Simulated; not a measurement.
Theory: DFT PBE, scalar-relativistic, plane waves, PAW, and for the lanthanide a 4f-in-core norm-conserving potential. Cutoff 690 eV, Γ-centred meshes of about 0.25 Å⁻¹ or finer for metals and 0.3 Å⁻¹ for insulators (2π included), Gaussian smearing. No spin polarisation.

Temperature and zero-point effects are left out.

Two forms of SmNb were relaxed alike.

A.

```yaml
crystal:
  lattice:
    - [3.51695, 0.00000, 0.00000]
    - [0.00000, 3.51695, 0.00000]
    - [0.00000, 0.00000, 8.24979]
  atoms:
    - { symbol: Sm, position: [0.50000, 0.00000, 0.82533] }
    - { symbol: Sm, position: [0.00000, 0.50000, 0.17467] }
    - { symbol: Nb, position: [0.50000, 0.00000, 0.42123] }
    - { symbol: Nb, position: [0.00000, 0.50000, 0.57877] }
```

B.

```yaml
crystal:
  lattice:
    - [5.41894, 0.00000, 0.00000]
    - [-2.70947, 4.69294, 0.00000]
    - [0.00000, 0.00000, 8.16708]
  atoms:
    - { symbol: Sm, position: [0.00000, 0.00000, 0.00000] }
    - { symbol: Sm, position: [0.00000, 0.00000, 0.50000] }
    - { symbol: Sm, position: [0.33333, 0.66667, 0.25000] }
    - { symbol: Sm, position: [0.66667, 0.33333, 0.75000] }
    - { symbol: Nb, position: [0.33333, 0.66667, 0.60227] }
    - { symbol: Nb, position: [0.66667, 0.33333, 0.10227] }
    - { symbol: Nb, position: [0.66667, 0.33333, 0.39773] }
    - { symbol: Nb, position: [0.33333, 0.66667, 0.89773] }
```

**Question.** Which is lower in energy, and by how much?

**Answer.** A is lower, by 215 meV/atom. A has space group P4/nmm (No. 129), 25.5 Å³/atom and no gap on its mesh; B has space group P6_3/mmc (No. 194), 26.0 Å³/atom and no gap. Counting all near atoms (those within 1.25 times the shortest distance at each site; a plus sign parts nearer from farther groups; a slash parts the counts of unlike sites), A has Sm 13, Nb 4+5 and B has Sm 2+6/6+6, Nb 1+1. Even the lower one lies +0.19 eV/atom against the reference forms of the elements (uncorrected), so neither is stable at this level. In A, around Sm lie 5 Nb at 3.21–3.33 Å, 4 Sm at 3.52 Å and 4 Sm at 3.81 Å; around Nb lie 4 Nb at 2.81 Å, 5 Sm at 3.21–3.33 Å and 4 Nb at 3.52 Å. In B, around Sm on a site of symmetry -3m lie 6 Nb at 3.24 Å, 6 Sm at 3.74 Å and 2 Sm at 4.08 Å; Sm on a site of symmetry -6m2 is surrounded by 2 Nb at 2.88 Å, 6 Nb at 3.35 Å and 6 Sm at 3.74 Å; Nb has 1 Nb at 2.41 Å, 1 Sm at 2.88 Å, 6 Sm at 3.24–3.35 Å and 3 Nb at 3.55 Å. Both come from trial cells of a structure search.

Trial moments fell under 0.15 μB along the way in P4/nmm and P6_3/mmc; another start might hold them. With atoms moved at random, A came back. B had no clear such test and can be a saddle point.

The lanthanide is trivalent by construction, without f bands, f moments or other valences.

Wall time of the runs, where recorded: PBE single point (2 runs, 4 to 8 atoms), 28 to 80 s each on one thread; PBE cell relaxation (2 runs, 4 to 8 atoms), 94 s to 3.6 min each on one thread; PBE phonon run, 5.7 min on 3 threads. They ran on Arm Neoverse V2. Launch command of the longest: `dft run input.yaml --threads 3 --pin off --max-ram 8448MiB --backend cpu --events-out ev --progress --plain --runs-dir out`. Each time covers all that its run computed. The hosts were shared with other jobs. The program was a development build.
